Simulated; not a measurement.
The calculation used DFT PBE, scalar-relativistic, plane waves, PAW. All cells share a 420 eV cutoff and Γ-centred k meshes spaced about 0.3 Å⁻¹ or finer (0.25 for metals, 2π included). No spin polarisation.

Temperature and zero-point effects are left out.

Compare these two cells of Ga7As, each relaxed at this level.

A. Space group R-3m (No. 166), trigonal, a = 6.727 Å, c = 12.055 Å. Around Ga on a site of symmetry 2/m lie 2 As at 2.79 Å, 4 Ga at 2.79 Å and 6 Ga at 3.36 Å; around Ga on a second site of symmetry 2/m lie 6 Ga at 2.79 Å, 4 Ga at 3.36 Å and 2 As at 3.36 Å; Ga on a site of symmetry -3m is surrounded by 6 Ga at 2.79 Å and 6 Ga at 3.36 Å; As has 6 Ga at 2.79 Å and 6 Ga at 3.36 Å.

B. Space group Fm-3m (No. 225), cubic, a = 8.497 Å. Ga on a site of symmetry m-3m has 12 Ga at 3.00 Å; Ga on a site of symmetry mmm has 10 Ga at 3.00 Å and 2 As at 3.00 Å; As is surrounded by 12 Ga at 3.00 Å.

Problem. Which is lower in energy, and by how much?

Solution. B is lower, by 14 meV/atom. A has space group R-3m (No. 166), 19.7 Å³/atom and no gap on its mesh; B has Ga and As ordered on fcc sites, space group Fm-3m (No. 225), 19.2 Å³/atom and no gap. Counting Ga atoms around As (those within 1.25 times the shortest such distance or 1.15 times the sum of covalent radii, 1.27 where that leaves under three; a plus sign parts nearer from farther groups; the shortest distance is added where it exceeds 1.18 times the sum of covalent radii), A has As 6+6 and B has As 12 from 3.0 Å. Even the lower one lies +0.04 eV/atom against the reference forms of the elements (uncorrected), so neither is stable at this level. Both come from trial cells of a structure search.

For metals, differences of a few meV/atom aren't resolved. B has imaginary phonons (to 33i cm⁻¹ on its k mesh, which matters in a metal), so it may be a saddle point. Other cells relaxed within their symmetry can be saddle points.

Wall time of the runs, where recorded: PBE cell relaxation (2 runs, 8 atoms), 50 s to 3.8 min each on one thread; PBE phonon run, 12 min on 3 threads. They ran on Arm Neoverse V2. Launch command of the longest: `dft run input.yaml --threads 3 --pin off --max-ram 7680MiB --backend cpu --events-out ev --progress --plain --runs-dir out`. The times give a sense of scale, and aren't a controlled comparison. The hosts were shared, and the program was a development build.
